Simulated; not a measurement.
Step by step: Cu₂S, relaxation of cell and atoms

Theory: DFT, PBE, PAW with the program's default frozen-core files, scalar-relativistic.

Command: `dft run input.yaml --threads 1 --pin off --max-ram 3072MiB --backend cpu --events-out ev --progress --plain --runs-dir out` The run took 27 s on 1 thread of Arm Neoverse V2, on a shared host.

```yaml
crystal:
  lattice:
    - [0.0, 2.5981360517, 2.5981360517]
    - [2.5981360517, 0.0, 2.5981360517]
    - [2.5981360517, 2.5981360517, 0.0]
  atoms:
    - { symbol: S, position: [0.0, 0.0, 0.0] }
    - { symbol: Cu, position: [0.25, 0.25, 0.25] }
    - { symbol: Cu, position: [0.75, 0.75, 0.75] }
kpoints:
  mp_grid: { grid: [12, 12, 12] }
scf:
  occupations: { method: fermi_dirac, width: 0.03 }
hamiltonian:
  xc: pbe
  pseudopotentials: { kind: paw }
output:
  forces: true
  stress: true
  write_density: true
  write_potential: true
  elf: true
  volumetric_format: npy
relax:
  f_tol: 0.005
  max_steps: 80
  cell: {}
```

The cell is built from the fluorite type as a first guess.

The cutoff is 420 eV; energies and pressures of the walk include the program's estimate of the Pulay term.

Each frame lists the cell vectors (Å), then Cartesian positions (Å); symmetry keeps all forces zero. Free energies count from the first step, -14151.7984 eV.

The walk took 8 evaluations in all; steps that aren't listed are left out.

Step 1: E = 0.0 meV, P = 35.16 GPa

```
cell 0.0000 2.5981 2.5981 2.5981 0.0000 2.5981 2.5981 2.5981 0.0000
S     0.0000    0.0000    0.0000
Cu    1.2991    1.2991    1.2991
Cu    3.8972    3.8972    3.8972
```

Step 2: E = -490.4 meV, P = 17.17 GPa

```
cell 0.0000 2.6724 2.6724 2.6724 0.0000 2.6724 2.6724 2.6724 0.0000
S     0.0000    0.0000    0.0000
Cu    1.3362    1.3362    1.3362
Cu    4.0086    4.0086    4.0086
```

Step 3:

```
cell 0.0000 2.7519 2.7519 2.7519 0.0000 2.7519 2.7519 2.7519 0.0000
S     0.0000    0.0000    0.0000
Cu    1.3759    1.3759    1.3759
Cu    4.1278    4.1278    4.1278
```

Step 4: E = -728.8 meV, P = 0.70 GPa

```
cell 0.0000 2.7795 2.7795 2.7795 0.0000 2.7795 2.7795 2.7795 0.0000
S     0.0000    0.0000    0.0000
Cu    1.3897    1.3897    1.3897
Cu    4.1692    4.1692    4.1692
```

Step 5: E = -729.2 meV, P = 0.00 GPa

```
cell 0.0000 2.7855 2.7855 2.7855 0.0000 2.7855 2.7855 2.7855 0.0000
S     0.0000    0.0000    0.0000
Cu    1.3928    1.3928    1.3928
Cu    4.1783    4.1783    4.1783
```

Step 6: E = -737.3 meV, P = 0.35 GPa (the cell of the step before, solved again on a basis chosen afresh, hence the jump)

Problem. Give the energy, pressure of step 3.

Solution. E = -710.7 meV, P = 4.17 GPa
```
S     0.0000    0.0000    0.0000
Cu    1.3759    1.3759    1.3759
Cu    4.1278    4.1278    4.1278
```

Problem. How does the relaxation end?

Solution. It converges, with a = 5.577 Å, b = 5.577 Å, c = 5.577 Å, α = 90.00°, β = 90.00°, γ = 90.00° (conventional cell, space group Fm-3m). The last solve (on a basis chosen afresh for the final cell, so its energy is not quite comparable) gives E = -737.4 meV, P = 0.03 GPa:
```
cell 0.0000 2.7885 2.7885 2.7885 0.0000 2.7885 2.7885 2.7885 0.0000
S     0.0000    0.0000    0.0000
Cu    1.3942    1.3942    1.3942
Cu    4.1827    4.1827    4.1827
```
